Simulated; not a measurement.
YbP

```
CELL_PARAMETERS angstrom
0.00000 3.14409 3.14409
3.14409 0.00000 3.14409
3.14409 3.14409 0.00000
ATOMIC_POSITIONS crystal
Yb 0.00000 0.00000 0.00000
P 0.25000 0.25000 0.25000
```

Atom numbers follow the list: Yb1, P2.

The cell was built from the zincblende type and relaxed in the same program, and has space group F-43m; it needn't be a known or the stable phase.

Semilocal functionals without a Hubbard term describe localised f shells poorly; where the shell is localised, the real material differs.

No spin–orbit coupling, which matters for the heavy atoms here.

Levels of theory: DFT, PBE, all-electron LAPW, scalar-relativistic; DFT, PBE, PAW with the program's default frozen-core files, scalar-relativistic.

For LAPW: a Γ-centred 9×9×9 k mesh, Fermi–Dirac smearing of 0.05 eV, basis error target 0.5 meV/atom, no spin polarisation. PAW takes a cutoff of 420 eV at this cell. The runs share mesh, smearing and spin set-up. Values come from LAPW unless marked.

```json
{
 "Band gap": "none: with an odd electron count and no spin polarisation the bands can't all be full, a metal in this set-up (spin order or a larger cell could open a gap)",
 "Density of states at the Fermi level (0.2 eV bin)": "9.86 states/eV per cell",
 "Löwdin charges (with 0.05 e of the cell spilling out of the atomic basis, so their sizes and signs hang on that basis)": "Yb1 0.34, P2 -0.29 e",
 "Bader charges (from the PAW run)": "Yb1 +1.51, P2 -1.51 e",
 "Volume per atom": "31.08 Å³",
 "Pressure at this cell": "-0.03 GPa"
}
```

Cost: of two timed runs behind this (inputs of 2 atoms), the shorter took 25 s of wall time and the longer 40 s, on one thread (processor not recorded). The program was a development build.
